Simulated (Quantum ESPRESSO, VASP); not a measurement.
This is a calculation of MgTeW2 for Quantum ESPRESSO 7.5. The cell comes from a database or a generator and needn't be the stable form of this composition.

File pw.in:

```
&CONTROL
  calculation = 'scf'
  prefix = 'pwscf'
  outdir = './tmp'
  pseudo_dir = './pseudo'
  tprnfor = .true.
  tstress = .true.
  disk_io = 'nowf'
/
&SYSTEM
  ibrav = 0
  nat = 4
  ntyp = 3
  ecutwfc = 55
  ecutrho = 440
  nbnd = 26
  occupations = 'smearing'
  smearing = 'fd'
  degauss = 0.00367493
/
&ELECTRONS
  conv_thr = 8d-10
  electron_maxstep = 120
  mixing_beta = 0.5
/
ATOMIC_SPECIES
Mg    24.3050 Mg.pbe-n-kjpaw_psl.0.3.0.UPF
Te   127.6000 Te_pbe_v1.uspp.F.UPF
W    183.8400 W_pbe_v1.2.uspp.F.UPF
CELL_PARAMETERS angstrom
   2.0402603300    1.1779448500    6.6587988400
  -2.0402603300    1.1779448500    6.6587988400
   0.0000000000   -2.3558897000    6.6587988400
ATOMIC_POSITIONS crystal
Mg     0.0002411000    0.0002411000    0.0002411000
Te     0.4998710800    0.4998710800    0.4998710800
W      0.8751557600    0.8751557600    0.8751557600
W      0.3747310600    0.3747310600    0.3747310600
K_POINTS automatic
8 8 8 0 0 0
```

Potentials or basis: SSSP 1.3 efficiency PBE.

The run is started by

```sh
$ OMP_NUM_THREADS=1 pw.x -in pw.in > pw.out
```

Task: What does the same run look like in VASP 6.6.1? Potentials or basis there: PBE PAW files Mg, Te, W_sv, 520 eV.

Result: As run (cutoffs and basis follow the program's own potentials, and thresholds, step limits or extra output files can differ):

File INCAR:

```
SYSTEM = MgTeW2
ALGO = Normal
EDIFF = 1E-7
ENCUT = 520
GGA = PE
ISIF = 2
ISMEAR = -1
LASPH = .True.
LCHARG = .False.
LREAL = .False.
LWAVE = .False.
NBANDS = 26
NELM = 80
PREC = Accurate
SIGMA = 0.05
```

The input KPOINTS:

```
k-points
0
Gamma
  8 8 8
  0 0 0
```

File POSCAR:

```
MgTeW2
1.0
    2.0402603300      1.1779448500      6.6587988400
   -2.0402603300      1.1779448500      6.6587988400
    0.0000000000     -2.3558897000      6.6587988400
Mg Te W
1 1 2
Direct
    0.0002411000      0.0002411000      0.0002411000
    0.4998710800      0.4998710800      0.4998710800
    0.8751557600      0.8751557600      0.8751557600
    0.3747310600      0.3747310600      0.3747310600
```

Potentials or basis: VASP PAW PBE potentials, release 64 (Mg, Te, W_sv).

Command:

```sh
$ cat potpaw_PBE.64/Mg/POTCAR potpaw_PBE.64/Te/POTCAR potpaw_PBE.64/W_sv/POTCAR > POTCAR
$ mpirun -np 1 vasp_std > vasp.out
```

Both were run:

|  | Quantum ESPRESSO | VASP |
| --- | --- | --- |
| Pressure | 15.7 GPa | 14.9 GPa |
| Largest force | 1.266 eV/Å | 1.156 eV/Å |

The cell lies far from this level's equilibrium.

Pressure is positive in compression.

Wall times: PBE single point in Quantum ESPRESSO, 4.5 min on one thread of Intel Xeon Platinum 8488C (Sapphire Rapids). The hosts were shared, so the times are rough.
